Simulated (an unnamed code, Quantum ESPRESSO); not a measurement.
# 4 layers of V in Al(111), on the host's sites: ballistic transmission, part 3 of 4

How well does the junction conduct in the ballistic limit? It is: 4 layers of V in Al(111), on the host's sites.

Quantum ESPRESSO 7.5; plane-wave DFT, PBE, GBRV ultrasoft pseudopotentials; cross-check by the unnamed code with PAW datasets.

So far. Step 3 (Transmission with pwcond.x): The run is unpolarised; a magnetic state was not tried, may lie lower and would change T. Step 3 (Transmission with pwcond.x): At no point does T exceed the number of channels.

### 4. Transmission with pwcond.x, with nz1 = 11

Level of this step: transmission by pwcond, lead and junction from one cell; plane-wave DFT, PBE, GBRV ultrasoft pseudopotentials (Quantum ESPRESSO).

A sensitivity test on the input.

The input, cond.w.in:

```
&inputcond
  outdir = './out'
  prefixt = 'scf'
  tran_file = 'cond.w.dat'
  bdl = 2.4494897419
  bds = 18.9779062932
  ikind = 1
  ewind = 4.0
  epsproj = 1e-05
  nz1 = 11
  energy0 = 0.4
  denergy = -0.4
/
19
  0.00000000 0.00000000 0.00694444
  0.00000000 0.08333333 0.04166667
  0.00000000 0.16666667 0.04166667
  0.00000000 0.25000000 0.04166667
  0.00000000 0.33333333 0.04166667
  0.00000000 0.41666667 0.04166667
  0.00000000 0.50000000 0.02083333
  0.08333333 0.16666667 0.04166667
  0.08333333 0.25000000 0.08333333
  0.08333333 0.33333333 0.08333333
  0.08333333 0.41666667 0.08333333
  0.08333333 0.50000000 0.08333333
  0.16666667 0.33333333 0.04166667
  0.16666667 0.41666667 0.08333333
  0.16666667 0.50000000 0.08333333
  0.16666667 0.58333333 0.04166667
  0.25000000 0.50000000 0.04166667
  0.25000000 0.58333333 0.08333333
  0.33333333 0.66666667 0.01388889
3
```

The run is started by

```
> OMP_NUM_THREADS=1 mpirun -n 4 pwcond.x -in cond.w.in > cond.w.out
```

Log:

```text
[banner, memory and clock lines left out]
Program PWCOND v.7.5 starts
[citation notice left out]

[...]
./out/scf.save/

[...]
negative rho (up, down):  4.397E-03 0.000E+00
     Reading collected, re-writing distributed wavefunctions

===== INPUT FILE containing all the regions =====

     GEOMETRY:

     lattice parameter (alat)  =       5.3984  a.u.
     the volume                =    2585.6791 (a.u.)^3
     the cross section         =      25.2384 (a.u.)^2
     l of the unit cell        =      18.9779 (alat)
     number of atoms/cell      =           24
     number of atomic types    =            2

     crystal axes: (cart. coord. in units of alat)
               a(1) = (  1.0000  0.0000  0.0000 )
               a(2) = (  0.5000  0.8660  0.0000 )
               a(3) = (  0.0000  0.0000 18.9779 )

   Cartesian axes

     site n.     atom                  positions (alat units)
          1        Al     tau(  1)=(  0.0000  0.0000 18.9779  )
          2        Al     tau(  2)=(  0.5000  0.2887  0.8165  )
          3        Al     tau(  3)=(  1.0000  0.5774  1.6330  )
          4        Al     tau(  4)=(  0.0000  0.0000  2.4495  )
          5        Al     tau(  5)=(  0.5000  0.2887  3.2660  )
          6        Al     tau(  6)=(  1.0000  0.5774  4.0825  )
          7        Al     tau(  7)=(  0.0000  0.0000  4.8990  )
          8        Al     tau(  8)=(  0.5000  0.2887  5.7155  )
          9        Al     tau(  9)=(  1.0000  0.5774  6.5320  )
         10        V      tau( 10)=(  0.0000  0.0000  7.2712  )
         11        V      tau( 11)=(  0.5000  0.2887  7.9332  )
         12        V      tau( 12)=(  1.0000  0.5774  8.5952  )
         13        V      tau( 13)=(  0.0000  0.0000  9.2572  )
         14        Al     tau( 14)=(  0.5000  0.2887  9.9964  )
         15        Al     tau( 15)=(  1.0000  0.5774 10.8129  )
         16        Al     tau( 16)=(  0.0000  0.0000 11.6294  )
         17        Al     tau( 17)=(  0.5000  0.2887 12.4459  )
         18        Al     tau( 18)=(  1.0000  0.5774 13.2624  )
         19        Al     tau( 19)=(  0.0000  0.0000 14.0789  )
         20        Al     tau( 20)=(  0.5000  0.2887 14.8954  )
         21        Al     tau( 21)=(  1.0000  0.5774 15.7119  )
         22        Al     tau( 22)=(  0.0000  0.0000 16.5284  )
         23        Al     tau( 23)=(  0.5000  0.2887 17.3449  )
         24        Al     tau( 24)=(  1.0000  0.5774 18.1614  )

     nr1s                      =           24
     nr2s                      =           24
     nr3s                      =          432
     nr1sx                     =           24
     nr2sx                     =           24
     nr3sx                     =          432
     nr1                       =           25
     nr2                       =           25
     nr3                       =          480
     nr1x                      =           25
     nr2x                      =           25
     nr3x                      =          480

 _______________________________
  Radii of nonlocal spheres:

     type       ibeta     ang. mom.          radius (alat units)
       Al         1         0                    0.3554
       Al         2         1                    0.3554
       Al         3         2                    0.3554
       V          1         0                    0.3353
       V          2         0                    0.3353
       V          3         1                    0.3353
       V          4         1                    0.3353
       V          5         2                    0.3353
       V          6         2                    0.3353
----- General information -----

--- T calc. with identical leads (ikind=1) ---

     nrx                       =           24
     nry                       =           24
     nz1                       =           11

     energy0               =         4.0E-01
     denergy               =        -4.0E-01
     nenergy               =          3
     ecut2d                =         4.0E+01
     ewind                 =         4.0E+00
     epsproj               =         1.0E-05

     number of k_|| points=   19
                       cryst. coord.
        k(    1) = (   0.0000000   0.0000000), wk =   0.0069444
        k(    2) = (   0.0000000   0.0833333), wk =   0.0416667
[...]
k(   19) = (   0.3333333   0.6666667), wk =   0.0138889
----- Information about left/right lead -----

     nocros                   =            9
     noins                    =           18
     norb                     =           36
     norbf                    =          234
     nrz                      =           56

      iorb      type   ibeta   ang. mom.   m       position (alat)
        1        1       1        0        1   taunew(   1)=(  0.0000  0.0000  0.0000)
        2        1       2        1        1   taunew(   2)=(  0.0000  0.0000  0.0000)
[...]
36        1       3        2        5   taunew(  36)=(  0.0000  0.0000  2.4495)
    k slab    z(k)  z(k+1)     crossing(iorb=1,norb)
    1   0.0000 0.0437 0.0437   111111111000000000000000000000000000
    2   0.0437 0.0875 0.0437   111111111000000000000000000000000000
[...]
56   2.4057 2.4495 0.0437   000000000000000000000000000111111111
----- Information about scattering region -----

     noins                    =          216
     norb                     =          234
     norbf                    =          234
     nrz                      =          376

      iorb      type   ibeta   ang. mom.   m       position (alat)
        1        1       1        0        1   taunew(   1)=(  0.0000  0.0000  0.0000)
        2        1       2        1        1   taunew(   2)=(  0.0000  0.0000  0.0000)
[...]
234        1       3        2        5   taunew( 234)=(  0.0000  0.0000 16.5284)
 ngper, shell number =           85          11
 ngper, n2d =           85          72
---  E-Ef =    0.4000000  k =    0.0000000   0.0000000
---  ie =          1  ik =          1
 Nchannels of the left tip =            1
 Right moving states:
   k1(2pi/a)   k2(2pi/a)   E-Ef (eV)
   0.0006298   0.0000011   0.4000000
 Left moving states:
   k1(2pi/a)   k2(2pi/a)   E-Ef (eV)
  -0.0006298   0.0000011   0.4000000

 to transmit
 Band j to band i transmissions and reflections:
    j         i     |T_ij|^2    |R_ij|^2

    1 -->     1     0.01440     0.98560
   Total T_j, R_j =    0.01440  0.98560

E-Ef(ev), T(x2 spins) =    0.4000000   0.0287922
---  E-Ef =    0.0000000  k =    0.0000000   0.0000000
---  ie =          2  ik =          1
 Nchannels of the left tip =            1
 Right moving states:
   k1(2pi/a)   k2(2pi/a)   E-Ef (eV)
  -0.0352905   0.0000011   0.0000000
 Left moving states:
   k1(2pi/a)   k2(2pi/a)   E-Ef (eV)
   0.0352905   0.0000011   0.0000000

 to transmit
 Band j to band i transmissions and reflections:
    j         i     |T_ij|^2    |R_ij|^2

    1 -->     1     0.01000     0.99000
   Total T_j, R_j =    0.01000  0.99000

E-Ef(ev), T(x2 spins) =    0.0000000   0.0200072
---  E-Ef =   -0.4000000  k =    0.0000000   0.0000000
---  ie =          3  ik =          1
 Nchannels of the left tip =            1
 Right moving states:
   k1(2pi/a)   k2(2pi/a)   E-Ef (eV)
  -0.0717746   0.0000011  -0.4000000
 Left moving states:
   k1(2pi/a)   k2(2pi/a)   E-Ef (eV)
   0.0717746   0.0000011  -0.4000000

 to transmit
 Band j to band i transmissions and reflections:
    j         i     |T_ij|^2    |R_ij|^2

    1 -->     1     0.00628     0.99372
   Total T_j, R_j =    0.00628  0.99372

E-Ef(ev), T(x2 spins) =   -0.4000000   0.0125650
 ngper, shell number =           85          47
 ngper, n2d =           85          72
[... further energies and points left out ...]
---  E-Ef =    0.4000000  k =    0.3333333   0.6666667
---  ie =          1  ik =         19
 Nchannels of the left tip =            3
 Right moving states:
   k1(2pi/a)   k2(2pi/a)   E-Ef (eV)
   0.0689744   0.0000005   0.4000000
   0.0691159   0.0000039   0.4000000
   0.0701336   0.0000005   0.4000000
 Left moving states:
   k1(2pi/a)   k2(2pi/a)   E-Ef (eV)
  -0.0689744   0.0000005   0.4000000
  -0.0691159   0.0000039   0.4000000
  -0.0701336   0.0000005   0.4000000

 to transmit
 Band j to band i transmissions and reflections:
    j         i     |T_ij|^2    |R_ij|^2

    1 -->     1     0.00011     0.99989
    1 -->     2     0.00000     0.00000
    1 -->     3     0.00000     0.00000
   Total T_j, R_j =    0.00011  0.99989

    2 -->     1     0.00000     0.00000
    2 -->     2     0.00334     0.99666
    2 -->     3     0.00000     0.00000
   Total T_j, R_j =    0.00334  0.99666

    3 -->     1     0.00000     0.00000
    3 -->     2     0.00000     0.00000
    3 -->     3     0.00011     0.99989
   Total T_j, R_j =    0.00011  0.99989

E-Ef(ev), T(x2 spins) =    0.4000000   0.0071222
---  E-Ef =    0.0000000  k =    0.3333333   0.6666667
---  ie =          2  ik =         19
 Nchannels of the left tip =            0
 Right moving states:
   k1(2pi/a)   k2(2pi/a)   E-Ef (eV)
 Left moving states:
   k1(2pi/a)   k2(2pi/a)   E-Ef (eV)

 to transmit
          E-Ef(ev), T =    0.0000000   0.0000000
---  E-Ef =   -0.4000000  k =    0.3333333   0.6666667
---  ie =          3  ik =         19
 Nchannels of the left tip =            0
 Right moving states:
   k1(2pi/a)   k2(2pi/a)   E-Ef (eV)
 Left moving states:
   k1(2pi/a)   k2(2pi/a)   E-Ef (eV)

 to transmit
          E-Ef(ev), T =   -0.4000000   0.0000000
   T_tot     0.40000      0.64962E+00
   T_tot     0.00000      0.11574E+01
   T_tot    -0.40000      0.11778E+01

[...]
```

Hardware: 4 MPI ranks of Arm Neoverse V2, shared host.

Beside the run it was changed from:

```tsv
quantity	this run	unchanged run	difference
transmission at the Fermi level, one spin	0.5787	0.5795	-7.8e-4
lead channels at the Fermi level, one spin	1.257	1.257	0
```

Over all energies T moves by up to 0.0022, at 0.4 eV.

The physical values in this table move by up to 0.13 %.

(Continued in part 4 of 4.)

[Logs are printed without paths, hosts, clocks, repeated set-up lines and the standing remarks that a program may print on its own settings, such as how far it seeks lower states.]

[Hosts, paths, dates, database ids (printed as entryN), source tags and the programs' standing remarks are cut or masked in the printed files.]

[Maps of the electrostatic potential energy from the unnamed code leave out the sawtooth potential of an applied field or a dipole correction, so their vacuum need not be flat; planar profiles and work functions include it.]
